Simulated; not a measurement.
PbFCl-type ZrGeSe

The computed numbers are results of PBE with spin–orbit coupling (two-component spinors) in a plane-wave PAW code at 420 eV, Γ-centred 8×8×4 mesh, 0.05 eV Gaussian smearing; PAW files: the program's generated set soft_2.

```
CELL_PARAMETERS angstrom
3.72835 0.00000 0.00000
0.00000 3.72835 0.00000
0.00000 0.00000 8.39927
ATOMIC_POSITIONS crystal
Zr 0.50000 0.00000 0.26160
Zr 0.00000 0.50000 0.73840
Ge 0.00000 0.00000 0.00000
Ge 0.50000 0.50000 0.00000
Se 0.50000 0.00000 0.62171
Se 0.00000 0.50000 0.37829
```

The start was a prototype's sites filled with these elements; the Crystallography Open Database holds the compound in this structure.

Cell and atoms are those of this level's equilibrium.

The cell has space group P4/nmm (read at 0.01 Å). In it the stress is 0.01, 0.01, 0.01, 0.00, 0.00, 0.00 GPa and the largest force component 0.005 eV/Å. Each change below starts from this cell, without further relaxation. Stress is in GPa, positive in compression, in the order xx, yy, zz, yz, xz, xy; energies are counted from the cell above and are free energies with the smearing's entropy, which match forces and stress in a metal.

Problem. What happens when atom 4 (Ge) is moved by 0.02 Å along z?

Solution. The energy changes by 1.6 meV per cell, and the force on it along the shift is -0.163 eV/Å (−F/u = 8.14 eV/Å²). Stress: -0.05, 0.07, 0.02, 0.00, 0.00, 0.00.
| atom | Fx (eV/Å) | Fy | Fz |
| --- | --- | --- | --- |
| Zr1 | 0.000 | 0.000 | 0.074 |
| Zr2 | 0.000 | 0.000 | 0.065 |
| Ge3 | 0.000 | 0.000 | -0.004 |
| Ge4 | 0.000 | 0.000 | -0.163 |
| Se5 | 0.000 | 0.000 | 0.009 |
| Se6 | 0.000 | 0.000 | 0.020 |

Problem. A single strain component, atoms carried along, gave the stress 0.15, 0.06, 0.15, 0.00, -2.39, 0.00. Which component, and about how large?

Solution. An engineering strain of 3 % in xz; the energy changes by 26.1 meV per cell. The relaxed cell is 4 % larger in volume than the cell of this structure in the Crystallography Open Database (18.70 Å³/atom, 1964).

Timing: 3 timed runs behind this (inputs of 6 atoms) took 73 s to 4 min of wall time each, on 4 threads of Arm Neoverse V2. Launch command: `dft run input.yaml --threads 4 --pin off --max-ram 7168MiB --backend cpu --events-out ev --progress --plain --runs-dir out`. The hosts were shared, so the times are rough. The program was a development build.
